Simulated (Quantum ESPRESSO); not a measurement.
Crystal: TiO.

```
CELL_PARAMETERS angstrom
3.48870 0.00000 0.00000
-1.74435 3.02130 0.00000
0.00000 0.00000 5.71369
ATOMIC_POSITIONS crystal
Ti 0.66667 0.33333 0.00000
Ti 0.33333 0.66667 0.50000
O 0.66667 0.33333 0.62520
O 0.33333 0.66667 0.12520
```

The cell comes from a database or a generator and needn't be the stable form of this composition.

Base run:

* Program: Quantum ESPRESSO 7.5
* Functional: RPBE
* Potentials or basis: PseudoDojo 0.4.1 SR PBEsol standard
* Cutoff: 1143 eV
* Density cutoff: 4572 eV
* k mesh: 6 × 6 × 4
* Occupations: gaussian, width 0.05 eV
* Spin: collinear spin, antiferromagnetic start
* Starting moments: [2.0, -2.0, 0.0, 0.0] μB
* Hubbard terms: Ti d U = 3 eV

Its results: band gap on the k mesh none (metal or under the smearing width); pressure 2.2 GPa; net moment 0.00 μB per cell; site moments Ti +1.35, -1.35; O -0.01, +0.01 μB; largest force 0.169 eV/Å.

**Question.** The run is repeated on the same cell with these changes: functional from RPBE to PBEsol. What comes out?

**Answer.** Band gap on the k mesh none (metal or under the smearing width); pressure -5.8 GPa; net moment 0.00 μB per cell; site moments Ti +1.30, -1.30; O -0.01, +0.01 μB; largest force 0.132 eV/Å.

PBEsol binds more tightly than RPBE, so the same cell stands under less pressure.

Caveats: the potentials were made for another functional, which shifts forces and pressure (some runs).

Wall time of the runs with 4 atoms in the input: PBEsol+U single point, 6.2 min; RPBE+U single point, 7 min. They ran on 2 MPI ranks of Intel Xeon Platinum 8259CL (Skylake/Cascade Lake). Launch command: `OMP_NUM_THREADS=1 mpirun -n 2 pw.x -nk 2 -in pw.in > pw.out`. The times give a sense of scale, and aren't a controlled comparison. The hosts were shared with other jobs, which can slow a run.
